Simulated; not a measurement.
These are results of DFT PBE, scalar-relativistic, plane waves, PAW, not measurements. Each cell gets a short relaxation within its symmetry: 420 eV, a coarse mesh through Γ, smearing of 0.15 eV, at most 16 steps to 0.08 eV/Å and 0.8 GPa. No spin polarisation. Energies are free energies per atom, good to some tens of meV/atom, end volumes are rough, and groups of ends are read at 0.1 Å.

Two unrelaxed guesses for BiN:

A.

```xyz
2
Lattice="-1.9363 1.9363 2.7058 1.9363 -1.9363 2.7058 1.9363 1.9363 -2.7058" Properties=species:S:1:pos:R:3 pbc="T T T"
Bi    0.0000    0.0000    0.0000
N     0.0000    0.0000    2.7058
```

B.

```xyz
4
Lattice="3.9637 -1.7378 0.0000 3.9637 1.7378 0.0000 -1.6407 0.0000 5.7105" Properties=species:S:1:pos:R:3 pbc="T T T"
Bi    0.0833    0.0000    4.1801
Bi    6.2035    0.0000    1.5304
N     3.1434    0.0000    2.8553
N     0.0000    0.0000    0.0000
```

Task: Which is lower as given, and which after relaxing?

Result: As given, A is lower by 0.18 eV/atom. Relaxed, both reach the same group and a like arrangement, but the cells still differ (a = 5.140 Å against a = 3.642 Å, c = 8.852 Å), so at the screen's loose tolerances they are two strained forms of one type, 0.01 eV/atom apart, too close to order. A goes from I4/mmm at 20.3 Å³/atom to Fm-3m at 17.0 Å³/atom and gains 0.19 eV/atom. B goes from C2/m at 19.7 Å³/atom to Fm-3m at 17.0 Å³/atom and gains 0.35 eV/atom. The closest pair in A goes from Bi–N at 2.71 Å to Bi–N at 2.57 Å. The closest pair in B goes from Bi–N at 2.31 Å to Bi–N at 2.56 Å. At the end, in A: Bi is surrounded by 6 N at 2.57 Å; N has 6 Bi at 2.57 Å. The lowest end among all the guesses of this search lies 0.18 eV/atom under the better of the two.

Spin–orbit coupling, which can matter for Bi, is left out.

Time and hardware: of two of the runs behind this (PBE cell relaxation; inputs of 2 to 4 atoms), the shorter took 4.7 s of wall time and the longer 20 s, on one thread of Arm Neoverse V1. Launch command: `dft run input.yaml --threads 1 --pin off --max-ram 2560MiB --backend cpu --events-out ev --progress --plain --runs-dir out`. The hosts were shared with other jobs. The program was a development build.
